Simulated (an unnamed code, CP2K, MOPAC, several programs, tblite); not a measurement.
Energy against volume for ZnCdSe2, ordered on the zincblende lattice (P-4m2) with 4 atoms a cell, at fixed shape and fractional coordinates, computed by several methods (PBE and r2SCAN, where shown, with plane waves in the unnamed code); the cell shown is that of r2SCAN. With free coordinates or axes held, a curve is too stiff, and on another method's shape its minimum isn't the method's own volume. The symmetry is P-4m2 (No. 115, tetragonal); conventional cell a = 4.151 Å, c = 5.955 Å, 25.65 Å³ an atom. Zn has 4 Se at 2.47 Å; Se has 2 Zn at 2.47 Å and 2 Cd at 2.64 Å; Cd has 4 Se at 2.64 Å. Simulation only: spin-unpolarised, and no claim that this is the phase found in nature. Energies count from each curve's lowest point; fits are third-order Birch-Murnaghan.

Space group P-4m2 (No. 115). a = 4.151 Å, b = 4.151 Å, c = 5.955 Å, α = 90.00°, β = 90.00°, γ = 90.00°

| atom | site | symmetry | x | y | z |
| --- | --- | --- | --- | --- | --- |
| Zn | 1a | -4m2 | 0.0000 | 0.0000 | 0.0000 |
| Se | 2g | 2mm. | 0.0000 | 0.5000 | 0.2262 |
| Cd | 1c | -4m2 | 0.5000 | 0.5000 | 0.5000 |

light PBE (260 eV, its own mesh), on the shape of the cell shown:
```tsv
V (Å³/atom)	E (meV/atom)
23.595	110.21
24.621	75.71
25.646	48.32
26.672	17.26
27.698	0.00
28.724	39.21
```
The points scatter about a smooth fit, as a low cutoff and a light mesh can make them, so no fit is quoted.

Question: PBE/DZVP (CP2K), on the shape of the cell shown, gives
```csv
V (Å³/atom),E (meV/atom)
22.569,146.87
24.108,53.21
25.646,8.61
27.185,0.00
28.724,18.70
```
What equilibrium volume and bulk modulus follow?

Answer: V₀ = 26.83 Å³ an atom and B₀ = 52 GPa.

Question: PM7 (MOPAC), on the shape of the cell shown, as a cluster of 32 atoms at the zone centre, gives

| V (Å³/atom) | E (meV/atom) |
| --- | --- |
| 22.569 | 221.57 |
| 24.108 | 72.17 |
| 25.646 | 6.14 |
| 27.185 | 0.00 |
| 28.724 | 37.25 |

What equilibrium volume and bulk modulus follow?

Answer: V₀ = 26.58 Å³ an atom and B₀ = 88 GPa.

Question: PBE, on the shape of its own relaxed cell, gives

| V (Å³/atom) | E (meV/atom) |
| --- | --- |
| 24.918 | 16.67 |
| 25.713 | 3.90 |
| 26.509 | 0.00 |
| 27.304 | 3.60 |
| 28.099 | 13.53 |

What equilibrium volume and bulk modulus follow?

Answer: V₀ = 26.50 Å³ an atom and B₀ = 50 GPa.

GFN1-xTB (tblite), on the shape of the cell shown, as a cluster of 32 atoms at the zone centre:

| V (Å³/atom) | E (meV/atom) |
| --- | --- |
| 22.569 | 237.07 |
| 24.108 | 119.26 |
| 25.646 | 48.05 |
| 27.185 | 11.13 |
| 28.724 | 0.00 |

This method gives a far smaller gap than DFT in a full basis, or none.
The lowest point is an end point, so the minimum isn't bracketed.

The runs are scalar-relativistic, without spin-orbit coupling.

Wall time of the runs: PBE single point in the unnamed code (11 runs, 4 atoms), 0.81 to 6.3 s each on 2 threads. They ran on Arm Neoverse V1. The times give a sense of scale. The hosts were shared with other jobs. The unnamed code was a development build.
